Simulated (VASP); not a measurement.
SiS2, 3 atoms in the cell. The cell holds a sheet with vacuum, 3 atoms: a = 4.431 Å, b = 4.431 Å, c = 23.800 Å, α = 90.00°, β = 90.00°, γ = 120.00°. The cell was built by a generator and needn't be a form met in nature.

* Program: VASP 6.6.1
* Task: single point
* Functional: PBE
* Potentials or basis: VASP PAW PBE potentials, release 64 (Si, S)
* Cutoff: 520 eV
* k mesh: 12 × 12 × 1
* Occupations: gaussian, width 0.1 eV
* Spin: no spin polarisation
* Dipole correction: yes
* Further INCAR settings: ALGO = Normal; EDIFF = 1e-06; NBANDS = 15

Potentials or basis: VASP PAW PBE potentials, release 64 (Si, S).

The run is started by

```console
$ cat potpaw_PBE.64/Si/POTCAR potpaw_PBE.64/S/POTCAR > POTCAR
$ mpirun -np 1 vasp_std > vasp.out
```

Hardware: 1 thread of Intel(R) Xeon(R) Platinum 8488C (Sapphire Rapids), on a shared host.

Estimate the wall time of this run.

It took 2.9 min on 1 thread of Intel(R) Xeon(R) Platinum 8488C (Sapphire Rapids), with other jobs on the host, peak memory 0.56 GiB. Counts: scf iterations 20, k points 19.
